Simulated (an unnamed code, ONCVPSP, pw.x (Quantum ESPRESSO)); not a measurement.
From atom to crystal: ONCV potential for Th (Z = 90)

```
Element                 : Th (Z = 90)
Generator               : ONCVPSP 4.0.1.1 (patched build)
Type                    : optimised norm-conserving Vanderbilt (ONCV)
Functional              : PBE
Relativity              : scalar-relativistic
Frozen core             : [Xe] 4f14 5d10
Valence charge          : 12
Reference configuration : 6s2 6p6 6d2 7s2
Partial waves           : 6s+7s: rc 2.40 bohr, ncon 4, nbas 9, qcut 4.8 1/bohr, 2 projectors; 6p: rc 3.10 bohr, ncon 5, nbas 8, qcut 5.2 1/bohr, 1 projector; 6d: rc 3.55 bohr, ncon 4, nbas 9, qcut 3.4 1/bohr, 1 projector; f scattering state at 0.19 Ha: rc 3.55 bohr, ncon 3, nbas 7, qcut 3.3 1/bohr, 2 projectors, debl 3.6 Ha
Local potential         : polynomial inside 1.80 bohr (lpopt 5, dvloc0 0 Ha)
Core correction         : none
```

In the f channel the program set the typed energies aside and used -0.140 Ha.

Atomic tests: cutoffs needed: 8.5 Ha and 10 Ha (the cutoffs (Ha) at which the residual kinetic energy of the hardest occupied pseudo-wave falls to 1 and 0.1 mHa per electron); ghost test: no bound ghost flagged; GHOST(+) flagged for s at 40.2 eV; largest excitation error: +256 meV (all-electron minus pseudo) for 6s2 6p6 6d2 7s0 7p1, out of 4 test configurations.

Crystal test: fcc Th in pw.x 7.5, no spin, 11³ k-points, Fermi–Dirac smearing 0.01 Ry, cutoffs 35/140 Ry. The lattice is a test structure that the element need not adopt, and mesh and smearing are coarse.

pw.x input:

```
&control
  calculation='scf', prefix='x', pseudo_dir='./', outdir='./tmp', tstress=.true., disk_io='low'
/
&system
  ibrav=0, nat=1, ntyp=1, ecutwfc=35, ecutrho=140, nbnd=14,
  occupations='smearing', smearing='fd', degauss=0.01
/
&electrons
  conv_thr=1e-09, mixing_beta=0.4, electron_maxstep=70
/
ATOMIC_SPECIES
Th 1.0 Th.UPF
CELL_PARAMETERS angstrom
  0.00000000 2.54270631 2.54270631
  2.54270631 0.00000000 2.54270631
  2.54270631 2.54270631 0.00000000
ATOMIC_POSITIONS crystal
Th 0.0000 0.0000 0.0000
K_POINTS automatic
11 11 11 0 0 0
```

```bash
pw.x < Th.scf.in > Th.scf.out
```

Question: How does the run end?

Answer: It converges; the pressure is 6.75 GPa against -1.02 GPa from all-electron LAPW. The largest radius (3.55 bohr) exceeds half the bond length (3.40 bohr), so the spheres overlap, which is one possible source of error among others. This is a poor potential for the solid. The generator flags a localised state at positive energy (s at 40 eV). The log shows:

```
     unit-cell volume          =     221.8785 (a.u.)^3
     number of electrons       =        12.00
     number of Kohn-Sham states=           14
     kinetic-energy cutoff     =      35.0000  Ry
     charge density cutoff     =     140.0000  Ry
     scf convergence threshold =      1.0E-09
     Exchange-correlation= PBE
     number of k points=    56  Fermi-Dirac smearing, width (Ry)=  0.0100
     iteration #  1     ecut=    35.00 Ry     beta= 0.40
     c_bands:  1 eigenvalues not converged
     total energy              =     -72.45505428 Ry
     estimated scf accuracy    <       0.00285019 Ry
     iteration #  2     ecut=    35.00 Ry     beta= 0.40
     total energy              =     -72.45526077 Ry
     estimated scf accuracy    <       0.00079680 Ry
     iteration #  3     ecut=    35.00 Ry     beta= 0.40
     total energy              =     -72.45536173 Ry
     estimated scf accuracy    <       0.00004829 Ry
     iteration #  4     ecut=    35.00 Ry     beta= 0.40
     total energy              =     -72.45537162 Ry
     estimated scf accuracy    <       0.00000176 Ry
     iteration #  5     ecut=    35.00 Ry     beta= 0.40
     total energy              =     -72.45537213 Ry
     estimated scf accuracy    <       0.00000040 Ry
     iteration #  6     ecut=    35.00 Ry     beta= 0.40
     total energy              =     -72.45537217 Ry
     estimated scf accuracy    <       0.00000002 Ry
     iteration #  7     ecut=    35.00 Ry     beta= 0.40
     the Fermi energy is    15.2895 ev
!    total energy              =     -72.45537217 Ry
     estimated scf accuracy    <          9.3E-10 Ry
     smearing contrib. (-TS)   =      -0.00798122 Ry
     The total energy is F=E-TS. E is the sum of the following terms:
     one-electron contribution =      -0.51546900 Ry
     hartree contribution      =       6.12990736 Ry
     xc contribution           =      -9.36072713 Ry
     ewald contribution        =     -68.70110219 Ry
     convergence has been achieved in   7 iterations
          total   stress  (Ry/bohr**3)                   (kbar)     P=       67.55
```

One of the runs behind this, made with ONCVPSP, took 7.1 s of wall time on one thread of Arm Neoverse N1. Command: `oncvpsp.x < Th.dat > Th.out`. The machine was shared, so the time is rough.
